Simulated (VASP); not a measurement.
# BeS: parallel tempering

BeS, F-43m (no. 216), 8 atoms in the cell. PBE, parallel tempering; PAW potentials S, Be (PBE set).

Ensemble: parallel tempering; Temperatures (K): 500, 550, 605, 666; Steps between swap attempts: 5.

## Input

01/INCAR:
```
GGA = PE
PREC = Normal
ENCUT = 260
EDIFF = 1e-05
NELMIN = 4
NELM = 60
ALGO = Normal
LREAL = Auto
LASPH = .TRUE.
ISMEAR = 0
SIGMA = 0.05
ISYM = 0
LWAVE = .FALSE.
LCHARG = .FALSE.
IBRION = 0
NSW = 400
POTIM = 1.0
ISIF = 2
RANDOM_SEED = 473352 0 0
MDALGO = 3
LANGEVIN_GAMMA = 10 10
IMAGES = 4
LTEMPER = .TRUE.
NTEMPER = 5
TEBEG = 500
TEEND = 500
```

02/INCAR:
```
GGA = PE
PREC = Normal
ENCUT = 260
EDIFF = 1e-05
NELMIN = 4
NELM = 60
ALGO = Normal
LREAL = Auto
LASPH = .TRUE.
ISMEAR = 0
SIGMA = 0.05
ISYM = 0
LWAVE = .FALSE.
LCHARG = .FALSE.
IBRION = 0
NSW = 400
POTIM = 1.0
ISIF = 2
RANDOM_SEED = 473353 0 0
MDALGO = 3
LANGEVIN_GAMMA = 10 10
IMAGES = 4
LTEMPER = .TRUE.
NTEMPER = 5
TEBEG = 550
TEEND = 550
```

03/INCAR:
```
GGA = PE
PREC = Normal
ENCUT = 260
EDIFF = 1e-05
NELMIN = 4
NELM = 60
ALGO = Normal
LREAL = Auto
LASPH = .TRUE.
ISMEAR = 0
SIGMA = 0.05
ISYM = 0
LWAVE = .FALSE.
LCHARG = .FALSE.
IBRION = 0
NSW = 400
POTIM = 1.0
ISIF = 2
RANDOM_SEED = 473354 0 0
MDALGO = 3
LANGEVIN_GAMMA = 10 10
IMAGES = 4
LTEMPER = .TRUE.
NTEMPER = 5
TEBEG = 605
TEEND = 605
```

04/INCAR:
```
GGA = PE
PREC = Normal
ENCUT = 260
EDIFF = 1e-05
NELMIN = 4
NELM = 60
ALGO = Normal
LREAL = Auto
LASPH = .TRUE.
ISMEAR = 0
SIGMA = 0.05
ISYM = 0
LWAVE = .FALSE.
LCHARG = .FALSE.
IBRION = 0
NSW = 400
POTIM = 1.0
ISIF = 2
RANDOM_SEED = 473355 0 0
MDALGO = 3
LANGEVIN_GAMMA = 10 10
IMAGES = 4
LTEMPER = .TRUE.
NTEMPER = 5
TEBEG = 666
TEEND = 666
```

INCAR:
```
  GGA = PE
  PREC = Normal
  ENCUT = 260
  EDIFF = 1E-5
  NELMIN = 4
  NELM = 60
  ALGO = Normal
  LREAL = Auto
  LASPH = T
  ISMEAR = 0
  SIGMA = 0.05
  ISYM = 0
  LWAVE = F
  LCHARG = F
  IBRION = 0
  NSW = 400
  POTIM = 1.0
  ISIF = 2
  RANDOM_SEED = 473352 0 0
  MDALGO = 3
  LANGEVIN_GAMMA = 10 10
  IMAGES = 4
  LTEMPER = T
  NTEMPER = 5
  TEBEG = 500
  TEEND = 500
```

KPOINTS:
```
k-points
0
Monkhorst-Pack
  2 2 2
```

01/POSCAR:
```
BeS
1.0
    4.8500000000      0.0000000000      0.0000000000
    0.0000000000      4.8500000000      0.0000000000
    0.0000000000      0.0000000000      4.8500000000
S Be
4 4
Direct
    0.2500000000      0.2500000000      0.2500000000
    0.2500000000      0.7500000000      0.7500000000
    0.7500000000      0.2500000000      0.7500000000
    0.7500000000      0.7500000000      0.2500000000
    0.0000000000      0.0000000000      0.0000000000
    0.0000000000      0.5000000000      0.5000000000
    0.5000000000      0.0000000000      0.5000000000
    0.5000000000      0.5000000000      0.0000000000
```

02/POSCAR:
```
BeS
1.0
    4.8500000000      0.0000000000      0.0000000000
    0.0000000000      4.8500000000      0.0000000000
    0.0000000000      0.0000000000      4.8500000000
S Be
4 4
Direct
    0.2500000000      0.2500000000      0.2500000000
    0.2500000000      0.7500000000      0.7500000000
    0.7500000000      0.2500000000      0.7500000000
    0.7500000000      0.7500000000      0.2500000000
    0.0000000000      0.0000000000      0.0000000000
    0.0000000000      0.5000000000      0.5000000000
    0.5000000000      0.0000000000      0.5000000000
    0.5000000000      0.5000000000      0.0000000000
```

03/POSCAR:
```
BeS
1.0
    4.8500000000      0.0000000000      0.0000000000
    0.0000000000      4.8500000000      0.0000000000
    0.0000000000      0.0000000000      4.8500000000
S Be
4 4
Direct
    0.2500000000      0.2500000000      0.2500000000
    0.2500000000      0.7500000000      0.7500000000
    0.7500000000      0.2500000000      0.7500000000
    0.7500000000      0.7500000000      0.2500000000
    0.0000000000      0.0000000000      0.0000000000
    0.0000000000      0.5000000000      0.5000000000
    0.5000000000      0.0000000000      0.5000000000
    0.5000000000      0.5000000000      0.0000000000
```

04/POSCAR:
```
BeS
1.0
    4.8500000000      0.0000000000      0.0000000000
    0.0000000000      4.8500000000      0.0000000000
    0.0000000000      0.0000000000      4.8500000000
S Be
4 4
Direct
    0.2500000000      0.2500000000      0.2500000000
    0.2500000000      0.7500000000      0.7500000000
    0.7500000000      0.2500000000      0.7500000000
    0.7500000000      0.7500000000      0.2500000000
    0.0000000000      0.0000000000      0.0000000000
    0.0000000000      0.5000000000      0.5000000000
    0.5000000000      0.0000000000      0.5000000000
    0.5000000000      0.5000000000      0.0000000000
```

Commands:
```
cat potpaw_PBE.64/S/POTCAR potpaw_PBE.64/Be/POTCAR > POTCAR
mpirun -np 4 vasp_std > vasp.out
```

## Result

Mean potential energy by target temperature, over all images (they swap their temperatures):

| Target temperature (K) | Mean potential energy (eV/atom) |
|---|---|
| 500 | -4.9241 |
| 550 | -4.9169 |
| 605 | -4.9133 |
| 666 | -4.9126 |

01/OSZICAR:
```
N       E                     dE             d eps       ncg     rms          rms(c)
DAV:   1     0.938075613069E+02    0.93808E+02   -0.94322E+03   168   0.763E+02
DAV:   2    -0.337210186917E+02   -0.12753E+03   -0.12332E+03   228   0.171E+02
DAV:   3    -0.404212227267E+02   -0.67002E+01   -0.66769E+01   208   0.450E+01
DAV:   4    -0.405200017054E+02   -0.98779E-01   -0.98680E-01   224   0.637E+00
DAV:   5    -0.405216045485E+02   -0.16028E-02   -0.16028E-02   203   0.717E-01    0.121E+01
DAV:   6    -0.399611337125E+02    0.56047E+00   -0.53421E-01   193   0.344E+00    0.840E+00
DAV:   7    -0.398034188645E+02    0.15771E+00   -0.63407E-01   168   0.407E+00    0.142E+00
DAV:   8    -0.398005771291E+02    0.28417E-02   -0.44248E-02   203   0.103E+00    0.238E-01
DAV:   9    -0.398011838206E+02   -0.60669E-03   -0.19344E-03   198   0.280E-01    0.997E-02
DAV:  10    -0.398012054926E+02   -0.21672E-04   -0.67726E-05   188   0.447E-02    0.448E-02
DAV:  11    -0.398012876117E+02   -0.82119E-04   -0.11530E-04   173   0.672E-02    0.786E-03
DAV:  12    -0.398012868076E+02    0.80409E-06   -0.22881E-06   124   0.839E-03
[... left out ...]
    371 T=   412. E= -.38796928E+02 F= -.39222462E+02 E0= -.39222462E+02  EK= 0.42553E+00 SP= 0.00E+00 SK= 0.00E+00
    399 T=   457. E= -.38734165E+02 F= -.39206777E+02 E0= -.39206777E+02  EK= 0.47261E+00 SP= 0.00E+00 SK= 0.00E+00
[... last step whole ...]
       N       E                     dE             d eps       ncg     rms          rms(c)
DAV:   1    -0.391877571841E+02    0.19024E-01   -0.51636E-03   168   0.983E-01    0.620E-02
DAV:   2    -0.391879498084E+02   -0.19262E-03   -0.20536E-03   203   0.245E-01    0.325E-02
DAV:   3    -0.391879399317E+02    0.98767E-05   -0.26488E-05   184   0.379E-02    0.258E-02
DAV:   4    -0.391879333250E+02    0.66068E-05   -0.13122E-05   124   0.218E-02
    400 T=   460. E= -.38712474E+02 F= -.39187933E+02 E0= -.39187933E+02  EK= 0.47546E+00 SP= 0.00E+00 SK= 0.00E+00
```

Limits: 400 fs of 8 atoms are too short for converged averages; the cell is only 4.8 Å across, so each atom moves in step with near copies of itself.

VASP 6.6.1 took 653 s on 4 cores (AMD EPYC 9R45 (Zen 5)), a shared host.
